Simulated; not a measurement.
# TlBiS2: the cost of one run

Code: an electronic-structure code. PAW datasets, plane waves. Calculated at 0 K for a non-magnetic cell.

**1. The system as given**

The unstrained cell was relaxed with r2SCAN+rVV10; in each strained cell the atoms were relaxed again with r2SCAN+rVV10. Names of k-points are those of the unstrained zone, where strain can split equivalent points. First state: no strain.

Space group R-3m (No. 166), trigonal; a = 4.097 Å, c = 22.046 Å in the conventional setting, 26.71 Å³ an atom. Tl has 6 S at 3.17 Å; Bi has 6 S at 2.84 Å; S has 3 Bi at 2.84 Å and 3 Tl at 3.17 Å.

As a file:

```cif
data_structure
_symmetry_space_group_name_H-M 'R-3m:H'
_symmetry_Int_Tables_number 166
_cell_length_a 4.0974
_cell_length_b 4.0974
_cell_length_c 22.0460
_cell_angle_alpha 90.000
_cell_angle_beta 90.000
_cell_angle_gamma 120.000
_cell_volume 320.54
loop_
_atom_site_label
_atom_site_type_symbol
_atom_site_symmetry_multiplicity
_atom_site_Wyckoff_symbol
_atom_site_fract_x
_atom_site_fract_y
_atom_site_fract_z
_atom_site_occupancy
Tl1 Tl 3 b 0.66667 0.33333 0.83333 1
Bi1 Bi 3 a 0.00000 0.00000 0.00000 1
S1 S 6 c 0.33333 0.66667 0.92890 1
```

**2. No strain: PBE**

File input.yaml:

```yaml
crystal:
  lattice:
    - [2.0487064272, 1.1828212073, 7.3486628445]
    - [-2.0487064272, 1.1828212073, 7.3486628445]
    - [0.0, -2.3656424145, 7.3486628445]
  atoms:
    - { symbol: Tl, position: [0.5, 0.5, 0.5] }
    - { symbol: Bi, position: [0.0, 0.0, 0.0] }
    - { symbol: S, position: [0.2622363532, 0.2622363532, 0.2622363532] }
    - { symbol: S, position: [0.7377636468, 0.7377636468, 0.7377636468] }
kpoints:
  mp_grid: { grid: [8, 8, 8] }
  band_path:
    path:
      - [0.0, 0.0, 0.0]
      - [0.5, 0.5, 0.5]
      - [0.8160618236, 0.1839381764, 0.5]
      - [0.5, -0.1839381764, 0.1839381764]
      - [0.5, 0.0, 0.0]
      - [0.3419690882, -0.3419690882, 0.0]
      - [0.6580309118, 0.0, 0.3419690882]
      - [0.5, 0.0, 0.5]
    npoints: 1
hamiltonian:
  xc: pbe
scf:
  occupations: { method: fermi_dirac, width: 0.02 }
  n_extra_bands: 5
output:
  forces: true
  stress: true
  eigenvalues: true
```

Launch:

```
dft run input.yaml --threads 4 --pin off --max-ram 4608MiB --backend cpu --events-out ev --progress --plain --runs-dir out
```

**Question.** How long does this run take on 4 threads of Arm Neoverse V2, shared host, and how much memory does it need?

About 2.4 s, with a peak of 0.5 GiB.
